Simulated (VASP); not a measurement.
# C6H6 in VASP: further runs

Runs on C6H6. Level: PBE. Tasks: single point, relaxation of the atoms.

Everything below comes from runs of VASP 6.6.1. Logs are shortened: lines on timing, memory, paths and dates and some standing lists are left out, and cuts for length are marked.

## (1) The structure

The cell holds a molecule in a box, 12 atoms: a = 14.000 Å, b = 13.000 Å, c = 12.000 Å, α = 90.00°, β = 90.00°, γ = 90.00°.

## (2) Single point, PBE

The input, INCAR:

```
SYSTEM = HC
  ALGO = Fast
  EDIFF = 1E-7
  ENCUT = 520
  GGA = PE
  ISIF = 2
  ISMEAR = 0
  LASPH = .TRUE.
  LCHARG = .FALSE.
  LREAL = .FALSE.
  LWAVE = .FALSE.
  NBANDS = 27
  NELM = 100
  PREC = Accurate
  SIGMA = 0.01
```

The input, KPOINTS:

```
k-points
0
G
  1 1 1
  0 0 0
```

The input, POSCAR:

```
HC
1.0
   14.0000000000      0.0000000000      0.0000000000
    0.0000000000     13.0000000000      0.0000000000
    0.0000000000      0.0000000000     12.0000000000
C H
6 6
Direct
    0.4004582062      0.4926884834      0.5000000000
    0.4443490930      0.5891811781      0.5000000000
    0.5438912300      0.5964921426      0.5000000000
    0.5995417938      0.5073115166      0.5000000000
    0.5556509070      0.4108188219      0.5000000000
    0.4561087700      0.4035078574      0.5000000000
    0.3227398346      0.4869788679      0.5000000000
    0.4008989587      0.6588104189      0.5000000000
    0.5781599679      0.6718299185      0.5000000000
    0.6772601654      0.5130211321      0.5000000000
    0.5991010413      0.3411895811      0.5000000000
    0.4218400321      0.3281700815      0.5000000000
```

Potentials or basis: VASP PAW PBE potentials, release 64 (C, H).

Command:

```
> cat potpaw_PBE.64/C/POTCAR potpaw_PBE.64/H/POTCAR > POTCAR
> mpirun -np 1 vasp_gam > vasp.out
```

OUTCAR:

```text
SYSTEM = HC
   EDIFF = 1E-7
   ENCUT = 520
   GGA = PE
   ISIF = 2
   ISMEAR = 0
   LASPH = .TRUE.
   LREAL = .FALSE.
   NELM = 100
   PREC = Accurate

 ion  position               nearest neighbor table
   1  0.400  0.493  0.500-   7 1.09   6 1.40   2 1.40
   2  0.444  0.589  0.500-   8 1.09   1 1.40   3 1.40
   3  0.544  0.596  0.500-   9 1.09   4 1.40   2 1.40
   4  0.600  0.507  0.500-  10 1.09   3 1.40   5 1.40
   5  0.556  0.411  0.500-  11 1.09   4 1.40   6 1.40
   6  0.456  0.404  0.500-  12 1.09   1 1.40   5 1.40
   7  0.323  0.487  0.500-   1 1.09
   8  0.401  0.659  0.500-   2 1.09
   9  0.578  0.672  0.500-   3 1.09
  10  0.677  0.513  0.500-   4 1.09
  11  0.599  0.341  0.500-   5 1.09
  12  0.422  0.328  0.500-   6 1.09

  LATTYP: Found a simple orthorhombic cell.
 ALAT       =    12.0000000000
 B/A-ratio  =     1.0833333333
 C/A-ratio  =     1.1666666667

  Lattice vectors:

 A1 = (   0.0000000000,   0.0000000000, -12.0000000000)
 A2 = (   0.0000000000,  13.0000000000,   0.0000000000)
 A3 = (  14.0000000000,   0.0000000000,   0.0000000000)

Analysis of symmetry for initial positions (statically):
=====================================================================
 Subroutine PRICEL returns:
 Original cell was already a primitive cell.

 Routine SETGRP: Setting up the symmetry group for a
 simple orthorhombic supercell.

 Subroutine GETGRP returns: Found  4 space group operations
 (whereof  4 operations were pure point group operations)
 out of a pool of  8 trial point group operations.

The static configuration has the point symmetry C_2h.

Analysis of symmetry for dynamics (positions and initial velocities):
=====================================================================
 Subroutine PRICEL returns:
 Original cell was already a primitive cell.

 Routine SETGRP: Setting up the symmetry group for a
 simple orthorhombic supercell.

 Subroutine GETGRP returns: Found  4 space group operations
 (whereof  4 operations were pure point group operations)
 out of a pool of  8 trial point group operations.

The dynamic configuration has the point symmetry C_2h.

 Subroutine INISYM returns: Found  4 space group operations
 (whereof  4 operations are pure point group operations),
 and found     1 'primitive' translations

----------------------------------------------------------------------------------------

                                     Primitive cell

  volume of cell :    2184.0000

  direct lattice vectors                    reciprocal lattice vectors
    14.000000000  0.000000000  0.000000000     0.071428571  0.000000000  0.000000000
     0.000000000 13.000000000  0.000000000     0.000000000  0.076923077  0.000000000
     0.000000000  0.000000000 12.000000000     0.000000000  0.000000000  0.083333333

  length of vectors
    14.000000000 13.000000000 12.000000000     0.071428571  0.076923077  0.083333333

  position of ions in fractional coordinates (direct lattice)
     0.400458206  0.492688483  0.500000000
     0.444349093  0.589181178  0.500000000
     0.543891230  0.596492143  0.500000000
     0.599541794  0.507311517  0.500000000
     0.555650907  0.410818822  0.500000000
     0.456108770  0.403507857  0.500000000
     0.322739835  0.486978868  0.500000000
     0.400898959  0.658810419  0.500000000
     0.578159968  0.671829919  0.500000000
     0.677260165  0.513021132  0.500000000
     0.599101041  0.341189581  0.500000000
     0.421840032  0.328170081  0.500000000

  ion indices of the primitive-cell ions
   primitive index   ion index
                 1           1
                 2           2
                 3           3
                 4           4
                 5           5
                 6           6
                 7           7
                 8           8
                 9           9
                10          10
                11          11
                12          12

----------------------------------------------------------------------------------------

 KPOINTS: k-points

Automatic generation of k-mesh.
 Grid dimensions read from file:
 generate k-points for:    1    1    1

 Generating k-lattice:

  Cartesian coordinates                     Fractional coordinates (reciprocal lattice)
     0.071428571  0.000000000  0.000000000     1.000000000  0.000000000  0.000000000
     0.000000000  0.076923077  0.000000000     0.000000000  1.000000000  0.000000000
     0.000000000  0.000000000  0.083333333     0.000000000  0.000000000  1.000000000

  Length of vectors
     0.071428571  0.076923077  0.083333333

  Shift w.r.t. Gamma in fractional coordinates (k-lattice)
     0.000000000  0.000000000  0.000000000

 Subroutine IBZKPT returns following result:
 ===========================================

 Found      1 irreducible k-points:

 Following reciprocal coordinates:
            Coordinates               Weight
  0.000000  0.000000  0.000000      1.000000
   k-points           NKPTS =      1   k-points in BZ     NKDIM =      1   number of bands    NBANDS=     27
   number of dos      NEDOS =    301   number of ions     NIONS =     12
   total plane-waves  NPLWV = 952560
   dimension x,y,z NGX =   108 NGY =   98 NGZ =   90
   dimension x,y,z NGXF=   216 NGYF=  196 NGZF=  180
   ions per type =               6   6
   NGX,Y,Z   is equivalent  to a cutoff of  12.82, 12.53, 12.47 a.u.
   NGXF,Y,Z  is equivalent  to a cutoff of  25.65, 25.06, 24.94 a.u.
 SYSTEM =  HC
   PREC   = accura    normal or accurate (medium, high low for compatibility)
   ISTART =      0    job   : 0-new  1-cont  2-samecut
   ICHARG =      2    charge: 1-file 2-atom 10-const
   ISPIN  =      1    spin polarized calculation?
   LNONCOLLINEAR =      F non collinear calculations
   LSORBIT =      F    spin-orbit coupling
   LASPH  =      T    aspherical Exc in radial PAW
   ENCUT  =  520.0 eV  38.22 Ry    6.18 a.u.  26.03 24.17 22.31*2*pi/ulx,y,z
   NELM   =    100;   NELMIN=  2; NELMDL= -5     # of ELM steps
   EDIFF  = 0.1E-06   stopping-criterion for ELM
   LREAL  =      F    real-space projection
   EDIFFG = 0.1E-05   stopping-criterion for IOM
   NSW    =      0    number of steps for IOM
   IBRION =     -1    ionic relax: 0-MD 1-quasi-New 2-CG
   NFREE  =      0    steps in history (QN), initial steepest desc. (CG)
   ISIF   =      2    stress and relaxation
   ISYM   =      2    0-nonsym 1-usesym 2-fastsym
   POTIM  = 0.5000    time-step for ionic-motion
   TEBEG  =    0.0;   TEEND  =   0.0 temperature during run
   PSTRESS=    0.0 pullay stress
   NELECT =      30.0000    total number of electrons
   NUPDOWN=      -1.0000    fix difference up-down
   EMIN   =  10.00;   EMAX   =-10.00  energy-range for DOS
   EFERMI =   0.00;   METHOD = LEGACY
   ISMEAR =     0;   SIGMA  =   0.01  broadening in eV -4-tet -1-fermi 0-gaus
   EFERMI_NEDOS =   21; number of points for ismear=-14 and -15
   IALGO  =     68    algorithm
   IMIX   =      4    mixing-type and parameters
     AMIX     =   0.40;   BMIX     =  1.00
     AMIX_MAG =   1.60;   BMIX_MAG =  1.00
  volume/ion in A,a.u.               =     182.00      1228.20
  Fermi-wavevector in a.u.,A,eV,Ry     =   0.392071  0.740906  2.091480  0.153719
  Thomas-Fermi vector in A             =   1.335169
   LORBIT       =      0    0 simple, 1 ext, 2 COOP (PROOUT), +10 PAW based schemes
   GGA     = PE    functional components
   LHFCALC =     F    Hartree Fock is set to
   AEXX    =    0.0000 exact exchange contribution
   IVDW    =     0    specifies the selected vdW correction
   LEPSILON=     F    determine dielectric tensor
   LRPA    =     F    only Hartree local field effects (RPA)
 non-spin polarized calculation
 RMM-DIIS sequential band-by-band and
 Gauss-broadening in eV      SIGMA  =   0.01
  energy-cutoff  :      520.00
  volume of cell :     2184.00
 maximum number of plane-waves:     29381
 NGX is ok and might be reduce to   108
   NGX = 53   NGY = 49   NGZ = 45

 number of electron      29.9999998 magnetization

 Free energy of the ion-electron system (eV)
  ---------------------------------------------------
  ext. energy  EPLUGINS =         0.00000000
  ---------------------------------------------------
  free energy    TOTEN  =       -76.01811847 eV

  energy without entropy =      -76.01811847  energy(sigma->0) =      -76.01811847

 E-fermi :  -6.0065     XC(G=0):  -0.7599

 val. band max:       -6.0967831898   @ k =   0.0000   0.0000   0.0000
 cond. band min:      -0.9956847252   @ k =   0.0000   0.0000   0.0000
 fundamental gap:      5.1010984646
 Fermi energy:        -6.0064582591

 k-point     1 :       0.0000    0.0000    0.0000
  band No.  band energies     occupation
      1     -20.9624      2.00000
      2     -18.1774      2.00000
      3     -18.1774      2.00000
      4     -14.5602      2.00000
      5     -14.5602      2.00000
      6     -12.6226      2.00000
      7     -10.9257      2.00000
      8     -10.6351      2.00000
      9      -9.9601      2.00000
     10      -9.9601      2.00000
     11      -8.8234      2.00000
     12      -7.9712      2.00000
     13      -7.9712      2.00000
     14      -6.0968      2.00000
     15      -6.0968      2.00000
     16      -0.9957      0.00000
     17      -0.9953      0.00000
     18      -0.4125      0.00000
     19       0.3083      0.00000
     20       0.3990      0.00000
     21       0.5590      0.00000
     22       0.7178      0.00000
     23       0.7449      0.00000
     24       0.7624      0.00000
     25       1.0220      0.00000
     26       1.3831      0.00000
     27       1.4968      0.00000

------------------------ aborting loop because EDIFF is reached ----------------------------------------

  FORCE on cell =-STRESS in cart. coord.  units (eV):
  Direction    XX          YY          ZZ          XY          YZ          ZX
  --------------------------------------------------------------------------------------
  -------------------------------------------------------------------------------------
  Total        0.1319046      0.1325263     -0.1156236     -0.0000736      0.0000000      0.0000000
  in kB        0.0967649      0.0972210     -0.0848212     -0.0000540      0.0000000      0.0000000
  external PRESSURE =       0.0363882 kB  Pullay stress =       0.0000000 kB

 VOLUME and BASIS-vectors are now :
 -----------------------------------------------------------------------------
  energy-cutoff  :      520.00
  volume of cell :     2184.00
      direct lattice vectors                 reciprocal lattice vectors
    14.000000000  0.000000000  0.000000000     0.071428571  0.000000000  0.000000000
     0.000000000 13.000000000  0.000000000     0.000000000  0.076923077  0.000000000
     0.000000000  0.000000000 12.000000000     0.000000000  0.000000000  0.083333333

 POSITION                                       TOTAL-FORCE (eV/Angst)
 -----------------------------------------------------------------------------------
      5.60641      6.40495      6.00000        -0.033135     -0.002219      0.000000
      6.22089      7.65936      6.00000        -0.018223      0.027520     -0.000000
      7.61448      7.75440      6.00000         0.014319      0.029921      0.000000
      8.39359      6.59505      6.00000         0.033135      0.002219     -0.000000
      7.77911      5.34064      6.00000         0.018223     -0.027520      0.000000
      6.38552      5.24560      6.00000        -0.014319     -0.029921      0.000000
      4.51836      6.33073      6.00000        -0.016942     -0.001085      0.000000
      5.61259      8.56454      6.00000        -0.009418      0.014125      0.000000
      8.09424      8.73379      6.00000         0.007495      0.015149      0.000000
      9.48164      6.66927      6.00000         0.016942      0.001085      0.000000
      8.38741      4.43546      6.00000         0.009418     -0.014125     -0.000000
      5.90576      4.26621      6.00000        -0.007495     -0.015149      0.000000
 -----------------------------------------------------------------------------------
    total drift:                                0.000000      0.000000     -0.000000

  FREE ENERGIE OF THE ION-ELECTRON SYSTEM (eV)
  ---------------------------------------------------
  free  energy   TOTEN  =       -76.0181184686 eV

  energy  without entropy=      -76.0181184686  energy(sigma->0) =      -76.01811847
```

It took 2.9 min on 1 thread of Intel Xeon 6975P-C (Granite Rapids), shared host; peak memory 1.6 GiB.

Results:

| Item | Value |
| --- | --- |
| Free energy | -76.0181 eV |
| Largest force | 0.033 eV/Å |
| Gap between the frontier levels | 5.10 eV |

Forces on the atoms (eV/Å):
```
C   -0.033 -0.002  0.000
C   -0.018  0.028  0.000
C    0.014  0.030  0.000
C    0.033  0.002  0.000
C    0.018 -0.028  0.000
C   -0.014 -0.030  0.000
H   -0.017 -0.001  0.000
H   -0.009  0.014  0.000
H    0.007  0.015  0.000
H    0.017  0.001  0.000
H    0.009 -0.014  0.000
H   -0.007 -0.015  0.000
```

(Part 1 of 2 ends here.)
